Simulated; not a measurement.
Al$_{3}$Cu: zone-centre modes

All numbers below come from an electronic-structure code, DFT PBE, scalar-relativistic, plane waves, PAW. Settings: 420 eV plane-wave cutoff, Γ-centred 10×10×16 mesh, Fermi-Dirac smearing of 0.15 eV. No spin polarisation. Phonons by linear response, acoustic sum rule imposed.

Equilibrium structure at this level:
```xyz
4
Lattice="2.7414 -3.8957 0.0000 2.7414 3.8957 0.0000 0.0000 0.0000 2.8331" Properties=species:S:1:pos:R:3 pbc="T T T"
Al    1.3707    1.9479    0.0000
Al    1.3707   -1.9479    0.0000
Al    2.7414    0.0000    1.4165
Cu    0.0000    0.0000    1.4165
```

The structure comes from a generated guess, relaxed at this level; another structure or a mixture of phases may lie lower. In a metal, frequencies depend on the k mesh and the smearing, soft modes most.

Question: Is this structure stable against zone-centre distortions?

Answer: Yes, at Γ: no optical mode is imaginary. Strains and other wave vectors aren't tested by this run.

Question: List the optical modes at Γ (i marks imaginary ones).

Answer:
```
frequency (cm⁻¹)  degeneracy
              98           1
             105           1
             128           1
             134           1
             149           1
             222           1
             272           1
             322           1
             386           1
```

Run time: the PBE phonon run behind this took 6.4 min on one thread of Arm Neoverse V2, with a peak memory of 1.7 GiB. Launch command: `dft run input.yaml --threads 1 --pin off --max-ram 3072MiB --backend cpu --events-out ev --progress --plain --runs-dir out`. The host was shared, and the program was a development build.
